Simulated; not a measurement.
Input

```yaml
crystal:
  lattice:
    - [4.5322764633, 0.0, 0.0]
    - [-2.2661382317, 3.9250665542, 0.0]
    - [0.0, 0.0, 2.7018620458]
  atoms:
    - { symbol: Pt, position: [1.0, 0.0, 0.0] }
    - { symbol: Pt, position: [0.3333333333, 0.6666666667, 0.5] }
    - { symbol: Pt, position: [0.6666666667, 0.3333333333, 0.5] }
hamiltonian:
  xc: pbesol
  pseudopotentials:
    kind: paw
    paw:
      Pt: "pseudopotentials/Pt.paw"
basis:
  ecutwfc: 420
  fft_grid_basis: typed
kpoints:
  mp_grid: { grid: [9, 9, 13], shift: [0, 0, 0] }
magnetization:
  spin_polarized: false
scf:
  occupations: { method: fermi_dirac, width: 0.1 }
  lower_state_search: "off"
output:
  stress: true
```

and its output:

```
Warning: the record states the generating functional pbe (its physics header spells it `PBE`), which answers neither for hamiltonian.xc's functional nor for the pbesol family's — results may be inconsistent (PPs are generated against a specific XC)
Engine: dft, aarch64-unknown-linux-gnu
Pseudopotentials: kind: paw
Pseudopotential: Pt, paw, valence charge 18, recommended cutoff 420 eV (normal) 
Functional definition: PBEsol
  exchange = pbesol_x
  correlation = pbesol_c
Crystal: 3 atoms, lattice volume = 48.065 Å³
Basis set: ecut = 420 eV, 951 PW (Γ)
Bands: 33, of which v1, the nominal top of the filled ones, is band 27 counted from 1 (26 counted from 0)
Symmetry: 24 space group operations
Space group: P6/mmm (ITA 191), of the structure as read, at distance tolerance 3.6e-5 Å
k-points: 84 of 1053
Non-local potential: Pt, projectors of the file, l = 0: 3, l = 1: 2, l = 2: 2, l = 3: 1
PAW form: soft (Blöchl's): semilocal exchange-correlation on the pseudo side does not see the compensation charge
PAW frozen core: Pt, regenerated for the run's functional, and the local potential with it (the file was generated under x = pbe(κ = 0.804, μ = 0.2195149727645171), c = pbe(β = 0.06672455060314922))
PAW one-centre angular grid: Pt, 590 points (default); XC on 64 Gauss nodes
Initial density: superposition of atomic densities (neutral atoms: chi_scale 0, normalization atom), corrected by the library's trained network
Initial wavefunctions: pseudopotential atomic-orbital guess
Functional: x = pbesol(κ = 0.804, μ = 0.12345679012345678), c = pbesol(β = 0.046)
SCF iter   1: F=—  HF=-37150.992941 eV  |F-HF|=—  |Δ(HF+E_count)|=         —  Δρ=9.69e-3  dr2=3.23e-2  ethr=1.77e-3  ⟨swp⟩=5.2  Hψ=9723  notcnv=0  defer=21
SCF iter   2: F=—  HF=-37150.989186 eV  |F-HF|=—  |Δ(HF+E_count)|=   3.75e-3  Δρ=4.93e-3  dr2=9.24e-3  ethr=5.97e-5  ⟨swp⟩=2.3  Hψ=4204  notcnv=0  defer=21
SCF iter   3: F=—  HF=-37150.987299 eV  |F-HF|=—  |Δ(HF+E_count)|=   1.89e-3  Δρ=7.10e-4  dr2=2.31e-4  ethr=1.71e-5  ⟨swp⟩=2.1  Hψ=3833  notcnv=0  defer=21
SCF iter   4: F=—  HF=-37150.987281 eV  |F-HF|=—  |Δ(HF+E_count)|=   1.83e-5  Δρ=1.14e-4  dr2=1.18e-5  ethr=4.28e-7  ⟨swp⟩=1.7  Hψ=3512  notcnv=0  defer=21
SCF iter   5: F=—  HF=-37150.987279 eV  |F-HF|=—  |Δ(HF+E_count)|=   1.24e-6  Δρ=3.24e-5  dr2=4.25e-7  ethr=2.18e-8  ⟨swp⟩=2.3  Hψ=3973  notcnv=0  defer=21
SCF iter   6: F=-37150.987279 eV  HF=-37150.987279 eV  |F-HF|=1.07e-8  |Δ(HF+E_count)|=   6.49e-8  Δρ=7.30e-6  dr2=2.65e-8  ethr=1.85e-10  ⟨swp⟩=4.0  Hψ=8946  notcnv=0
SCF 1 converged in 6 iterations: F = -37150.987279 eV  dr2 = 2.65e-8
SCF converged after 6 iterations
Free energy (F): -37150.987279 eV
Harris-Foulkes:  -37150.987279 eV  (|F-HF|=1.07e-8)
Internal energy: -37150.812372 eV  (E = F + TS)
E sigma→0 (E₀):  -37150.899826 eV
Entropy (-TS):   -0.174908 eV (-58.303 meV/atom)
Fermi energy:    21.348253 eV
--- Per-component energies (eV) ---
  E_band       = -478.655524
  E_kinetic    = 1909.635650
  E_local      = -4654.328801  (includes V_loc(G=0)·N_el)
  E_nonlocal   = 609.557575
  E_hartree    = 1716.998653
  E_xc         = -778.954617
  E_vxc        = -904.478920  (∫ρ·V_xc dr)
  E_paw        = -27948.970298  (= ΣΔE_a)
  E_vpaw       = -873.030805  (= ΣTr[D̂ρ^β])
  E_aug_tail   = 0.000553  (compensation charges beyond the density's cutoff)
  E_ewald      = -8005.612032
  E_core_change = 0.860944  (= ΣΔE_core)
  E_smearing   = -0.174908  (= −TS)
  E_closure    = 0.000000  (closes the sum)
  Σ components = -37150.987279   (vs F -37150.987279, Δ=0.00e0)
--- Stress (GPa, compression-positive) ---
       -9.830831       0.000000      -0.000000
        0.000000      -9.830831      -0.000000
       -0.000000      -0.000000      -8.827649
  P = ⅓ Tr σ = -9.4964 GPa (-94.964 kbar)
```

Time and hardware: the PBEsol equation of state behind this (3 atoms in its input) took 2.6 s on 2 threads (processor not recorded). The program was a development build.
